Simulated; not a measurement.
# ThSb: a line through an energy map

The task here is to estimate one member of a computed series from the others.

Computed with an electronic-structure code (DFT PBEsol, scalar-relativistic, plane waves, PAW, unless a step's input says otherwise).

41 further runs of the same task are left out: 41 set aside as unsound or not needed.

## Starting point

The structure is cubic, space group Fm-3m (No. 225). Conventional cell: a = 6.294 Å, b = 6.294 Å, c = 6.294 Å, α = 90.00°, β = 90.00°, γ = 90.00°. Around Th (site symmetry m-3m) lie 6 Sb at 3.15 Å. Sb (site symmetry m-3m) is surrounded by 6 Th at 3.15 Å.

Coordinates:

```cif
data_structure
_symmetry_space_group_name_H-M 'Fm-3m'
_symmetry_Int_Tables_number 225
_cell_length_a 6.2942
_cell_length_b 6.2942
_cell_length_c 6.2942
_cell_angle_alpha 90.000
_cell_angle_beta 90.000
_cell_angle_gamma 90.000
_cell_volume 249.36
loop_
_atom_site_label
_atom_site_type_symbol
_atom_site_symmetry_multiplicity
_atom_site_Wyckoff_symbol
_atom_site_fract_x
_atom_site_fract_y
_atom_site_fract_z
_atom_site_occupancy
Th1 Th 4 b 0.50000 0.00000 0.00000 1
Sb1 Sb 4 a 0.00000 0.00000 0.00000 1
```

This cell was relaxed beforehand with the same method: volume 31.17 Å³/atom, gap on the mesh none (metal).

## The scan

The energy is mapped over volume and the cell's shape.

The axes are (1) volume per atom: 9 values from 30.38 to 36.71 Å³; (2) c/a of the conventional cell: 9 values from 0.923 to 1.083.

Nothing else is relaxed (symmetry fixes all fractional coordinates). Energies count from the relaxed crystal. Points are written as (first, second).

Set-up of the first run:

The input, input.yaml:

```yaml
crystal:
  lattice:
    - [0.0, 3.1053309845, 3.2323390218]
    - [3.1053309845, 0.0, 3.2323390218]
    - [3.1053309845, 3.1053309845, 0.0]
  atoms:
    - { symbol: Th, position: [0.5, 0.5, 0.5] }
    - { symbol: Sb, position: [0.0, 0.0, 0.0] }
basis:
  ecutwfc: 420
kpoints:
  mp_grid: { grid: [14, 14, 14] }
hamiltonian:
  xc: pbesol
scf:
  occupations: { method: gaussian, width: 0.15 }
output:
  forces: true
  stress: true
  eigenvalues: true
```

Run with:

```
$ dft run input.yaml --threads 2 --pin off --max-ram 5120MiB --backend cpu --events-out ev --progress --plain --runs-dir out
```

Among the steps run: Point (31.17 Å³, 1.041); The run at (31.96 Å³, 1.041); Grid point (32.75 Å³, 1.041); Grid point (33.55 Å³, 1.041); Grid point (34.34 Å³, 1.041); Grid point (35.13 Å³, 1.041); The run at (35.92 Å³, 1.041); Grid point (36.71 Å³, 1.041).

One of the session's tables, all rows but one given; the rest of the session is left out.

```
volume per atom (Å³)  energy (meV/atom)  slope (meV/atom per Å³)  pressure (GPa)
               30.38                 28                      −17             2.8
               31.17                 21                       −3             0.4
               31.96                 24                       11            −1.7
               32.75                 37                       22            −3.5
               33.55                 58                       32            −5.1
               34.34                 87                       40            −6.5
               35.13                122                       48            −7.7
               35.92                  ?                        ?               ?
               36.71                208                       60            −9.6
```

**Question.** Estimate the row for volume per atom (Å³) = 35.92.

Worked estimate for «energy (meV/atom)». A straight line through the neighbours (35.13, 122) and (36.71, 208) gives 122 + (208 − 122) × (35.92 − 35.13) / (36.71 − 35.13) = 165; a parabola fitted to 3 rows on both sides gives 162.

The run gave: energy (meV/atom): 163; slope (meV/atom per Å³): 54; pressure (GPa): −8.7. In «energy (meV/atom)» the line misses by +2 and the parabola by -1.

Energies count from the relaxed crystal. Rows without a step come from runs not printed here or follow by symmetry.

In words: The lowest point of the line is at 31.17 Å³, 21 meV/atom from the zero. V·d²E/dV² there is about 86 GPa, a bulk modulus under this line's constraint. The highest point computed, at 36.71 Å³, lies 187 meV/atom above the lowest.

Run times: 9 of the runs behind this (inputs of 2 atoms) took 7.6 s to 12 min of wall time each (median 8.5 s), on 2 threads of Arm Neoverse V1. The hosts were shared with other jobs. The program was a development build.
